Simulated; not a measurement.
All numbers below come from DFT PBE, scalar-relativistic, plane waves, PAW. Settings: cutoff 420 eV, Γ-centred meshes spaced at most about 0.3 Å⁻¹, and about 0.25 Å⁻¹ or finer for metals (2π included), Gaussian smearing. No spin polarisation.

Each guess is relaxed in cell and atoms at zero pressure, on a coarse mesh first where it starts far from rest and then on a converged one. The steps can't lower the symmetry of the start, but it can rise. Energies are static (0 K, no zero-point motion).

Two unrelaxed guesses for Si3Sn:

A.

Space group Im-3m (No. 229). a = 5.599 Å, b = 5.599 Å, c = 5.599 Å, α = 90.00°, β = 90.00°, γ = 90.00°
```json
{"atom": "Si", "site": "6b", "symmetry": "4/mm.m", "x": "0.5000", "y": "0.0000", "z": "0.0000"}
{"atom": "Sn", "site": "2a", "symmetry": "m-3m", "x": "0.0000", "y": "0.0000", "z": "0.0000"}
```

B.

Space group P-6m2 (No. 187). a = 2.825 Å, b = 2.825 Å, c = 10.656 Å, α = 90.00°, β = 90.00°, γ = 120.00°
```csv
atom,site,symmetry,x,y,z
Si,1a,-6m2,0.0000,0.0000,0.0000
Si,2h,3m.,0.3333,0.6667,0.2500
Sn,1b,-6m2,0.0000,0.0000,0.5000
```

**Question.** Do they relax into the same structure? If not, which is lower?

**Answer.** No. B ends lower, by 92 meV/atom. A: Im-3m at 21.9 Å³/atom → Im-3m at 19.6 Å³/atom; B: P-6m2 at 18.4 Å³/atom → P-6m2 at 19.7 Å³/atom. Counting Si atoms around Sn (those within 1.25 times the shortest such distance or 1.15 times the sum of covalent radii, 1.27 where that leaves under three; a plus sign parts nearer from farther groups; the shortest distance is added where it exceeds 1.18 times the sum of covalent radii), the end of A has Sn 6 and the end of B has Sn 6+2 from 3.0 Å. End of A. Conventional cell: a = 5.391 Å. Around Si lie 2 Sn at 2.70 Å and 4 Si at 2.70 Å; Sn is surrounded by 6 Si at 2.70 Å. End of B. Conventional cell: a = 3.569 Å, c = 7.139 Å. Around Si on a site of symmetry -6m2 lie 6 Si at 2.49 Å, 6 Si at 3.57 Å and 2 Sn at 3.57 Å; Si on a site of symmetry 3m has 3 Si at 2.49 Å, 1 Si at 2.79 Å and 3 Sn at 3.00 Å; Sn is surrounded by 6 Si at 3.00 Å, 6 Sn at 3.57 Å and 2 Si at 3.57 Å.

Ends held by symmetry can be saddle points. Neither end is the lowest form computed: that has Si and Sn ordered on diamond sites, space group P-4m2 (No. 115) and lies 244 meV/atom below the better end. Even the lowest of the cells shown lies +0.37 eV/atom against the elements. Some candidate types were left out of the draw beforehand, so a known form may be missing.
